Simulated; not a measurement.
Input

```yaml
crystal:
  lattice:
    - [2.6142449187, 0.0, 0.0]
    - [-1.3071224594, 2.2640025113, 0.0]
    - [0.0, 0.0, 9.1589262252]
  atoms:
    - { symbol: V, position: [1.0, 1.0, 0.0] }
    - { symbol: V, position: [1.0, 1.0, 0.5] }
    - { symbol: V, position: [0.3333333333, 0.6666666667, 0.25] }
    - { symbol: V, position: [0.6666666667, 0.3333333333, 0.75] }
hamiltonian:
  xc: revpbe
  pseudopotentials:
    kind: paw
    paw:
      V: "pseudopotentials/V.paw"
basis:
  ecutwfc: 420
  fft_grid_basis: typed
kpoints:
  mp_grid: { grid: [15, 15, 4], shift: [0, 0, 0] }
magnetization:
  spin_polarized: false
scf:
  occupations: { method: fermi_dirac, width: 0.1 }
  lower_state_search: "off"
output:
  stress: true
  write_density: true
  write_potential: true
  elf: true
  volumetric_format: npy
```

and its output:

```
Engine: dft, aarch64-unknown-linux-gnu
Pseudopotentials: kind: paw
Pseudopotential: V, paw, valence charge 13, recommended cutoff 420 eV (normal) 
Functional definition: revPBE
  parameter kappa = 1.245
  parameter beta = 0.06672455060314922
  exchange = pbe_x(kappa = kappa, mu = beta*pi^2/3)
  correlation = pbe_c(beta = beta)
Crystal: 4 atoms, lattice volume = 54.209 Å³
Basis set: ecut = 420 eV, 1069 PW (Γ)
Bands: 32, of which v1, the nominal top of the filled ones, is band 26 counted from 1 (25 counted from 0)
Symmetry: 24 space group operations
Space group: P63/mmc (ITA 194), of the structure as read, at distance tolerance 3.8e-5 Å
k-points: 81 of 900
Non-local potential: V, projectors of the file, l = 0: 3, l = 1: 2, l = 2: 3, l = 3: 1
PAW form: soft (Blöchl's): semilocal exchange-correlation on the pseudo side does not see the compensation charge
PAW frozen core: V, regenerated for the run's functional, and the local potential with it (the file was generated under x = pbe(κ = 0.804, μ = 0.2195149727645171), c = pbe(β = 0.06672455060314922))
PAW one-centre angular grid: V, 590 points (default); XC on 64 Gauss nodes
Initial density: superposition of atomic densities (neutral atoms: chi_scale 0, normalization atom), corrected by the library's trained network
Initial wavefunctions: pseudopotential atomic-orbital guess
Functional: x = revpbe(κ = 1.245, μ = 0.2195149727645171), c = pbe(β = 0.06672455060314922)
SCF iter   1: F=—  HF=-11661.385046 eV  |F-HF|=—  |Δ(HF+E_count)|=         —  Δρ=1.01e-2  dr2=1.03e-1  ethr=1.77e-3  ⟨swp⟩=4.0  Hψ=17374  notcnv=0  defer=1
automatic band count: the SCF goes on with 38 bands, as 32 were too few: the levels above may hold too much charge
SCF iter   2: F=—  HF=-11661.384002 eV  |F-HF|=—  |Δ(HF+E_count)|=   1.04e-3  Δρ=8.66e-3  dr2=7.99e-2  ethr=1.97e-4  ⟨swp⟩=1.0  Hψ=3729  notcnv=0
SCF iter   3: F=—  HF=-11661.380905 eV  |F-HF|=—  |Δ(HF+E_count)|=   3.10e-3  Δρ=2.30e-3  dr2=4.83e-3  ethr=1.54e-4  ⟨swp⟩=1.0  Hψ=3044  notcnv=0
SCF iter   4: F=—  HF=-11661.380516 eV  |F-HF|=—  |Δ(HF+E_count)|=   3.89e-4  Δρ=4.28e-4  dr2=5.43e-5  ethr=9.28e-6  ⟨swp⟩=2.2  Hψ=3689  notcnv=0
SCF iter   5: F=—  HF=-11661.380522 eV  |F-HF|=—  |Δ(HF+E_count)|=   5.43e-6  Δρ=6.38e-5  dr2=1.73e-6  ethr=1.04e-7  ⟨swp⟩=3.0  Hψ=5657  notcnv=0
SCF iter   6: F=—  HF=-11661.380522 eV  |F-HF|=—  |Δ(HF+E_count)|=   2.41e-7  Δρ=2.58e-5  dr2=6.63e-7  ethr=3.33e-9  ⟨swp⟩=2.8  Hψ=5584  notcnv=0
SCF iter   7: F=-11661.380522 eV  HF=-11661.380522 eV  |F-HF|=9.05e-9  |Δ(HF+E_count)|=   6.05e-8  Δρ=6.76e-6  dr2=1.55e-8  ethr=1.92e-10  ⟨swp⟩=6.0  Hψ=14770  notcnv=0
SCF 1 converged in 7 iterations: F = -11661.380522 eV  dr2 = 1.55e-8
SCF converged after 7 iterations
Free energy (F): -11661.380522 eV
Harris-Foulkes:  -11661.380522 eV  (|F-HF|=9.05e-9)
Internal energy: -11661.171292 eV  (E = F + TS)
E sigma→0 (E₀):  -11661.275907 eV
Entropy (-TS):   -0.209230 eV (-52.308 meV/atom)
Fermi energy:    16.827580 eV
--- Per-component energies (eV) ---
  E_band       = -579.482849
  E_kinetic    = 1346.159826
  E_local      = -3599.860197  (includes V_loc(G=0)·N_el)
  E_nonlocal   = -185.033956
  E_hartree    = 1655.253010
  E_xc         = -522.554057
  E_vxc        = -661.677259  (∫ρ·V_xc dr)
  E_paw        = -4463.203544  (= ΣΔE_a)
  E_vpaw       = -789.583112  (= ΣTr[D̂ρ^β])
  E_aug_tail   = 0.001054  (compensation charges beyond the density's cutoff)
  E_ewald      = -5891.784095
  E_core_change = -0.149333  (= ΣΔE_core)
  E_smearing   = -0.209230  (= −TS)
  E_closure    = -0.000000  (closes the sum)
  Σ components = -11661.380522   (vs F -11661.380522, Δ=0.00e0)
--- Stress (GPa, compression-positive) ---
        7.350653      -0.000000      -0.000000
       -0.000000       7.350653       0.000000
       -0.000000       0.000000       7.433472
  P = ⅓ Tr σ = 7.3783 GPa (73.783 kbar)
--- Band table (eV; the first three rows and the last of 81) ---
  k-point 0: bands = ["-47.2753", "-47.2277", "-47.1799", "-47.1316", "-21.3599", "-21.0034", "-20.9821", "-20.6125", "-20.5748", "-20.5748", "-20.5561", "-20.5561", "-20.4999", "-20.4999", "-20.4809", "-20.4809", "9.9150", "11.7841", "11.7876", "13.3741", "15.9340", "15.9367", "16.4744", "16.9377", "17.0533", "17.0533", "17.1121", "17.1121", "17.3356", "17.3356", "17.4060", "17.4060", "18.6870", "18.6870", "19.1495", "19.1495", "19.3602", "19.3602"]
  k-point 1: bands = ["-47.2705", "-47.2391", "-47.1685", "-47.1365", "-21.3324", "-21.1351", "-20.8486", "-20.6420", "-20.5726", "-20.5726", "-20.5596", "-20.5596", "-20.4964", "-20.4964", "-20.4832", "-20.4832", "10.0494", "11.0456", "12.5171", "13.3075", "15.9546", "16.0802", "16.4185", "16.7039", "17.0750", "17.0750", "17.1247", "17.1247", "17.3168", "17.3168", "17.3752", "17.3752", "18.7419", "18.7419", "19.0381", "19.0381", "19.4871", "19.4871"]
  k-point 2: bands = ["-47.2572", "-47.2572", "-47.1501", "-47.1501", "-21.2538", "-21.2538", "-20.7253", "-20.7253", "-20.5666", "-20.5666", "-20.5666", "-20.5666", "-20.4892", "-20.4892", "-20.4892", "-20.4892", "10.4398", "10.4398", "13.0502", "13.0502", "16.2455", "16.2455", "16.2709", "16.2709", "17.1188", "17.1188", "17.1188", "17.1188", "17.3195", "17.3195", "17.3195", "17.3195", "18.8763", "18.8763", "18.8763", "18.8763", "19.6767", "19.6767"]
  k-point 80: bands = ["-47.0532", "-47.0532", "-47.0050", "-47.0050", "-21.2117", "-21.2117", "-21.1408", "-21.1408", "-21.1286", "-21.1286", "-21.0443", "-21.0443", "-20.7858", "-20.7858", "-20.7737", "-20.7737", "14.7512", "14.7512", "15.2046", "15.2046", "15.2048", "15.2048", "15.2515", "15.2515", "16.2839", "16.2839", "16.3344", "16.3344", "17.7777", "17.7777", "18.4366", "18.4366", "19.5948", "19.5948", "19.7734", "19.7734", "24.3687", "24.3687"]
```

The revPBE equation of state behind this (4 atoms in its input) took 5.7 s (wall time) on 2 threads of Arm Neoverse V1. The host was shared, and the program was a development build.
